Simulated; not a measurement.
# Structure search for ScGa3N2

Method: DFT PBE, scalar-relativistic, plane waves, PAW. Settings: cutoff 420 eV, Γ-centred meshes spaced at most about 0.3 Å⁻¹, and about 0.25 Å⁻¹ or finer for metals (2π included), Gaussian smearing. No spin polarisation.

Energies over the elements count from the elements' standard structures at the same level (N₂ as a molecule), with no fitted energy shifts.

All energies are static (0 K, no zero-point motion). The comparison covers the computed candidates alone. For metals, differences of a few meV/atom aren't resolved.

Invented guesses were relaxed alike, and ends that match in structure were merged. ΔE counts from the first row. Coordination counts N atoms around Ga and Sc (those within 1.25 times the shortest such distance or 1.15 times the sum of covalent radii; a plus sign parts nearer from farther groups; the shortest distance is added where it is long for a bond; a slash parts the counts of unlike sites). The ends were matched against large subsets of the Crystallography Open Database and the Materials Project, so a missing match doesn't prove that a structure is unreported.

```csv
#,reached from,type and space group,atoms,Å³/atom,coordination,ΔE (meV/atom),gap on mesh (eV),in databases
1,Ti2CuSb3 type (P-4m2),P-4m2 (No. 115),6,15.6,"Sc 4, Ga 1/4",0,0.00,no match
2,"a relaxed cell, shaken at random and relaxed again",R3m (No. 160),6,15.3,"Sc 1, Ga 3/4/3+3 from 3.7 Å",31,0.00,no match
3,random cell,P3m1 (No. 156),6,15.0,"Sc 1, Ga 1 from 3.1 Å/3/4",74,0.00,no match
4,random cell,P4mm (No. 99),6,17.8,"Sc 4, Ga 1/4+4 from 3.6 Å",455,0.00,no match
5,Pr3MgAl2 type (P4/mmm),P4/mmm (No. 123),6,15.0,"Sc 2, Ga 4/8 from 3.7 Å",455,0.00,no match
6,LaCu2Ni3 type (P6/mmm),P6/mmm (No. 191),6,13.6,"Sc 6 from 3.1 Å, Ga 4",684,0.00,no match
```

The lowest: Space group P-4m2 (No. 115), tetragonal, a = 4.062 Å, c = 5.671 Å. Sc is surrounded by 4 N at 2.13 Å and 4 Ga at 2.87 Å; Ga on a site of symmetry 2mm has 1 N at 2.06 Å; Ga on a site of symmetry -4m2 has 4 N at 2.13 Å and 4 Sc at 2.87 Å; N is surrounded by 3 Ga at 2.06–2.13 Å and 2 Sc at 2.13 Å. Its energy over the elements is −0.36 eV/atom. It lies below the elements, which doesn't yet make it stable against other compounds or structures. An observed structure of this formula, if there is one, may be missing.

```cif
data_structure
_symmetry_space_group_name_H-M 'P-4m2'
_symmetry_Int_Tables_number 115
_cell_length_a 4.0621
_cell_length_b 4.0621
_cell_length_c 5.6708
_cell_angle_alpha 90.000
_cell_angle_beta 90.000
_cell_angle_gamma 90.000
_cell_volume 93.57
loop_
_atom_site_label
_atom_site_type_symbol
_atom_site_symmetry_multiplicity
_atom_site_Wyckoff_symbol
_atom_site_fract_x
_atom_site_fract_y
_atom_site_fract_z
_atom_site_occupancy
Sc1 Sc 1 a 0.00000 0.00000 0.00000 1
Ga1 Ga 2 g 0.50000 0.00000 0.47581 1
Ga2 Ga 1 b 0.50000 0.50000 0.00000 1
N1 N 2 g 0.50000 0.00000 0.11196 1
```

The second: Space group R3m (No. 160), trigonal, a = 3.239 Å, c = 30.406 Å. Sc is surrounded by 1 N at 2.04 Å, 3 Ga at 2.92 Å and 6 Sc at 3.24 Å; Ga on its first site has 3 N at 1.99 Å and 1 Ga at 2.55 Å; Ga on its second site has 1 Ga at 2.55 Å, 3 Sc at 2.92 Å and 6 Ga at 3.24 Å; around N on its first site lie 3 Ga at 1.98 Å and 1 Sc at 2.04 Å; 2 more sites not described. Counting N atoms around Ga and Sc, the first has Sc 4, Ga 1/4 and the second has Sc 1, Ga 3/4/3+3 from 3.7 Å. Shaken at random and relaxed again, row 3 falls into row 2, 43 meV/atom lower, so it is a saddle point or a shallow minimum. Cells without such a test can be saddle points.

```
Sc Ga N
1.0
     1.61926    0.93488   10.13532
    -1.61926    0.93488   10.13532
     0.00000   -1.86976   10.13532
Sc Ga N
1 3 2
Direct
  0.40455 0.40455 0.40455
  0.22876 0.22876 0.22876
  0.14490 0.14490 0.14490
  0.98255 0.98255 0.98255
  0.33747 0.33747 0.33747
  0.91815 0.91815 0.91815
```

Some structure types and database cells were kept out of the candidates from the start, so a known form may be missing.
